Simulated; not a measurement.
Structure optimisation: rubidium, beta-Sn type

The calculation used DFT, PBE, plane waves (420 eV) with PAW, scalar-relativistic.

k-point mesh 8×8×5, Fermi-Dirac smearing 0.1 eV, no spin polarisation. Cell and atoms relax.

Starting structure:

```yaml
crystal:
  lattice:
    - [-4.3752418631, 4.3752418631, 2.3888820573]
    - [4.3752418631, -4.3752418631, 2.3888820573]
    - [4.3752418631, 4.3752418631, -2.3888820573]
  atoms:
    - { symbol: Rb, position: [0.0, 0.0, 0.0] }
    - { symbol: Rb, position: [0.75, 0.25, 0.5] }
hamiltonian:
  xc: pbe
  pseudopotentials:
    kind: paw
    paw:
      Rb: "pseudopotentials/Rb.paw"
basis:
  ecutwfc: 420
  fft_grid_basis: typed
kpoints:
  mp_grid: { grid: [8, 8, 5], shift: [0, 0, 0] }
magnetization:
  spin_polarized: false
scf:
  occupations: { method: fermi_dirac, width: 0.1 }
relax:
  max_steps: 60
  f_tol: 0.01
  cell: {}
```

Task: The pressure at the start is 0.1 GPa. By how much does the volume change?

Result: From 91.46 to 95.42 Å³ per atom, 4.3 %. The final cell has a = 4.802 Å, b = 12.546 Å, c = 12.670 Å.

The cell has left the beta-Sn structure type; it ends in Fddd.

Task: How much energy does the relaxation gain?

Result: 1.6 meV per atom.

The k-point mesh keeps fewer symmetry operations than the starting structure has, so the cell can leave it.

The PBE relaxation behind this (2 atoms in its input) took 52 s on one thread of Intel Xeon Platinum 8259CL (Skylake/Cascade Lake). Command: `dft run input.yaml --threads 1 --pin off --max-ram 3584MiB --backend cpu --events-out ev --progress --plain --runs-dir out`. The host was shared, so the time is rough. The program was a development build.
